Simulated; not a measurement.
The guess for LiW was made by a generator: FeSb type (P6_3/mmc) distorted into a subgroup (P6_3mc, No. 186) (cell multiple 2; largest shift (Å) 0.39). The dimensions are guesses.

```cif
data_structure
_symmetry_space_group_name_H-M 'P6_3mc'
_symmetry_Int_Tables_number 186
_cell_length_a 3.5576
_cell_length_b 3.5576
_cell_length_c 4.6077
_cell_angle_alpha 90.000
_cell_angle_beta 90.000
_cell_angle_gamma 120.000
_cell_volume 50.51
loop_
_atom_site_label
_atom_site_type_symbol
_atom_site_symmetry_multiplicity
_atom_site_Wyckoff_symbol
_atom_site_fract_x
_atom_site_fract_y
_atom_site_fract_z
_atom_site_occupancy
Li1 Li 2 a 0.00000 0.00000 0.08604 1
W1 W 2 b 0.33333 0.66667 0.16396 1
```

The calculation used DFT PBE, scalar-relativistic, plane waves, PAW. Cutoff 420 eV, Gaussian smearing, Γ-centred meshes. Cell and atoms relax first on a coarse mesh and then on a finer one. In between, the cell is made exact in the group found at 0.06 Å. In metals the finer mesh still leaves noise of several meV/atom or more. The steps can't lower the symmetry of their start. No spin polarisation.

A guess keeps its type if space group and coordination stay and the shape of the cell changes little (axis ratios within about 15 %, angles within 6°); the volume may change.

Task: Will the relaxed cell still be of the starting type?

Result: It doesn't keep its type. The symmetry stays P6_3mc (No. 186). The volume per atom grows by 1.1 %, from 12.6 to 12.8 Å³. The shortest distance goes from 2.09 Å (Li–W) to 1.46 Å (Li–Li). The ratio c/a of the conventional cell changes by a factor of 0.50. Counting neighbours within 15 % of an atom's shortest distance, the start has Li 5, W 3 and the end Li 2, W 14. In detail, at the end Li is surrounded by 2 Li at 1.46 Å and 6 W at 2.68–2.72 Å; around W lie 6 Li at 2.68–2.72 Å and 8 W at 2.92–2.98 Å.

Space group P6_3mc (No. 186). a = 4.498 Å, b = 4.498 Å, c = 2.915 Å, α = 90.00°, β = 90.00°, γ = 120.00°
```
atom  site  symmetry       x       y       z
  Li    2a       3m. 0.0000  0.0000  0.9867
   W    2b       3m. 0.3333  0.6667  0.2633
```

The last run used a 12×12×16 mesh (in the run's order of axes) for its 4-atom cell and Gaussian smearing of 0.10 eV. These runs have no spin–orbit coupling, which can matter for W. A structure relaxed within its symmetry needn't be a true minimum.

Wall times with 4 atoms in the input, where recorded: PBE single point, 2.8 s; PBE cell relaxation (3 runs), 17 s to 2 min each. They ran on one thread of Arm Neoverse V1. Launch command: `dft run input.yaml --threads 1 --pin off --max-ram 2048MiB --backend cpu --events-out ev --progress --plain --runs-dir out`. The times give a sense of scale, and aren't a controlled comparison. The hosts were shared, and the program was a development build.
